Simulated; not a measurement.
**VPbO: reading a single point**

```
V Pb O
1.0
     3.93797   -0.01215    0.00540
    -0.01061    3.43390    0.00371
     0.01130    0.00889    8.26148
V Pb O
2 2 2
Direct
  0.00537 0.50458 0.10155
  0.50021 0.00604 0.88423
  0.00607 0.97415 0.33527
  0.48389 0.49285 0.67052
  0.99454 0.00722 0.95116
  0.49609 0.50689 0.04642
```

Level: PBE, with U_eff = 4.59 eV on V d (all-electron-ortho-atomic projectors), spin-orbit coupling; 420 eV; 5×5×2 (shifted by 0.5, 0.5, 0 steps) mesh; fermi-dirac occupations (width 0.1 eV); the program, fixed geometry.

Magnetic state (reached from a saved solution, and it need not be the lowest): V1 along (-1.00, -0.01, -0.01), V2 along (-1.00, -0.01, 0.04).

Forces: The largest is on V2: 6.07 eV/Å, components (0.07, -0.47, 6.05). It makes 73° with the line to a nearest neighbour, O5 at 2.03 Å.
Charges: Bader charges in e: V +1.35 to +1.41, Pb -0.08, O -1.30. In the mean V gives up most and O takes most.
Electronic structure: It is a metal, with about 1.8 states/eV a cell as the mean within 0.25 eV of the Fermi level, mostly Pb p (53 %) and V d (30 %).
Stress: The pressure is 11.8 GPa (compression positive), so with the atoms held at these fractions the cell would first expand; the forces are large, so a full relaxation may end otherwise. The principal stresses 3.5, 14.0, 17.7 GPa differ, so its shape would change too.
Moments: V1 2.53, V2 2.57 μB of spin moment in Bader basins; net size 5.61 μB a cell.

Origin: a cell with some sites substituted, so it need not be a known compound. Caveats: another magnetic order, which this cell may not hold, can open a gap; the k mesh is coarse if the cell is a metal; atoms or cell far from equilibrium; the SCF threshold is loose for a stress.

The run behind this (6 atoms in its input) needed 11 min of wall time on 2 threads (processor not recorded). The program was a development build.
